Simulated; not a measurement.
**SrCuO2 (Cmcm): equation of state**

The task here is to estimate one member of a computed series from the others.

Computed with an electronic-structure code (DFT PBE+U (U_eff = 4 eV on Cu 3d), scalar-relativistic, plane waves, PAW, unless a step's input says otherwise).

These runs use a low cutoff (300 eV) and a coarse mesh on purpose, to show what cheap settings give: their numbers aren't properties of the material.

## The structure to begin with

The structure is orthorhombic, space group Cmcm (No. 63). The conventional cell has a = 3.631 Å, b = 16.332 Å, c = 3.969 Å, α = 90.00°, β = 90.00°, γ = 90.00°. Sr (site symmetry m2m) has 7 O at 2.48 to 2.70 Å as nearest neighbours. Cu (site symmetry m2m) has 4 O at 1.92 to 1.99 Å as nearest neighbours. Around O (site symmetry m2m) lie 3 Cu at 1.92 to 1.99 Å and 2 Sr at 2.59 Å. Around O (site symmetry m2m) lie 1 Cu at 1.92 Å and 5 Sr at 2.48 to 2.70 Å.

Structure file:

```xyz
16
Lattice="-3.6307 0.0000 0.0000 0.0000 0.0000 -3.9688 0.0000 -16.3317 0.0000" Properties=species:S:1:pos:R:3 pbc="T T T"
Sr    1.8153   -2.7365    0.9922
Sr    1.8153    2.7365    2.9766
Cu    1.8153   -7.1392    0.9922
Cu    1.8153    7.1392    2.9766
O     1.8153    7.2700    0.9922
O     1.8153   -7.2700    2.9766
O     1.8153   -5.2159    0.9922
O     1.8153    5.2159    2.9766
Sr    0.0000  -10.9024    0.9922
Sr    0.0000   -5.4294    2.9766
Cu    0.0000  -15.3050    0.9922
Cu    0.0000   -1.0267    2.9766
O     0.0000   -0.8959    0.9922
O     0.0000  -15.4359    2.9766
O     0.0000  -13.3818    0.9922
O     0.0000   -2.9500    2.9766
```

An earlier run at PBE+U (U_eff = 4 eV on Cu 3d) left this cell at 14.708 Å³/atom and 0.01 GPa (6×4×1 mesh).

Volume factors to run: 0.980, 1.020, 0.960, 1.040.

Set-up of the first run:

File input.yaml:

```yaml
crystal:
  lattice:
    - [-3.6062868321, 0.0, 0.0]
    - [0.0, 0.0, -3.942146627]
    - [0.0, -16.2221313727, 0.0]
  atoms:
    - { symbol: Sr, position: [-0.5, -0.25, 0.1675558547] }
    - { symbol: Sr, position: [-0.5, -0.75, -0.1675559005] }
    - { symbol: Cu, position: [-0.5, -0.25, 0.4371341573], spin: 0.3 }
    - { symbol: Cu, position: [-0.5, -0.75, -0.4371340952], spin: -0.3 }
    - { symbol: O, position: [-0.5, -0.25, -0.4451446356] }
    - { symbol: O, position: [-0.5, -0.75, 0.4451447155] }
    - { symbol: O, position: [-0.5, -0.25, 0.319371553] }
    - { symbol: O, position: [-0.5, -0.75, -0.3193715469] }
    - { symbol: Sr, position: [0.0, -0.25, 0.6675559005] }
    - { symbol: Sr, position: [0.0, -0.75, 0.3324441453] }
    - { symbol: Cu, position: [0.0, -0.25, 0.9371340952], spin: -0.3 }
    - { symbol: Cu, position: [0.0, -0.75, 0.0628658427], spin: 0.3 }
    - { symbol: O, position: [0.0, -0.25, 0.0548552845] }
    - { symbol: O, position: [0.0, -0.75, 0.9451446356] }
    - { symbol: O, position: [0.0, -0.25, 0.8193715469] }
    - { symbol: O, position: [0.0, -0.75, 0.180628447] }
basis:
  ecutwfc: 300
  ecutrho_ratio: 4
kpoints:
  mp_grid: { grid: [6, 4, 1] }
hamiltonian:
  xc: pbe
  hubbard:
    sites:
      - { species: Cu, l: d, u_eff: 4.0, starting_ns: start.occupation_matrices }
    ns_hold: { iters: 6 }
scf:
  occupations: { method: gaussian, width: 0.05 }
  lower_state_search: "off"
output:
  forces: true
  stress: true
  eigenvalues: true
  populations: true
magnetization:
  spin_polarized: true
relax:
  f_tol: 0.01
  max_steps: 40
  cell: { stress_tol: 0.1, fix: [volume] }
```

start.occupation_matrices holds the open shells' occupation matrices from the neighbouring geometry.

Command:

```console
dft run input.yaml --threads 4 --pin off --max-ram 10240MiB --backend cpu --events-out ev --progress --plain --runs-dir out
```

Steps of the session up to this table: Volume × 0.980; Scaling the volume by 1.020; Volume × 0.960; Volume × 1.040.

One table of the session follows, with a row left open; its other results are not shown here.

| volume (Å³/atom) | energy (meV/atom) | pressure (GPa) |
| --- | --- | --- |
| 14.120 | 11.63 | 3.63 |
| 14.414 | 3.97 | 1.73 |
| 14.708 | 0.00 | 0.01 |
| 15.002 | ? | ? |
| 15.296 | 7.58 | -2.88 |

**Question.** Estimate the row for volume (Å³/atom) = 15.002.

Worked estimate for «energy (meV/atom)». A straight line through the neighbours (14.708, 0.00) and (15.296, 7.58) gives 0.00 + (7.58 − 0.00) × (15.002 − 14.708) / (15.296 − 14.708) = 3.79; a parabola fitted to 3 rows on both sides gives 1.20.

**Answer.** energy (meV/atom): 2.38; pressure (GPa): -1.53. In «energy (meV/atom)» the line misses by +1.41 and the parabola by -1.18.

volume (Å³/atom), energy (meV/atom) and a bar:
```
    14.12       11.6 ##############################
    14.41        4.0 ##########
    14.71        0.0 
    15.00        2.4 ######
    15.30        7.6 ####################
```

To keep in mind: Warnings in the runs' records: filled band counts differ across k points, cutoff below recommended, anti translation declined, stability check not made.

Cost: 5 of the runs behind this (inputs of 16 atoms) took 52 s to 2.2 min of wall time each (median 77 s), on 4 threads of Arm Neoverse V2. The hosts were shared with other jobs. The program was a development build.
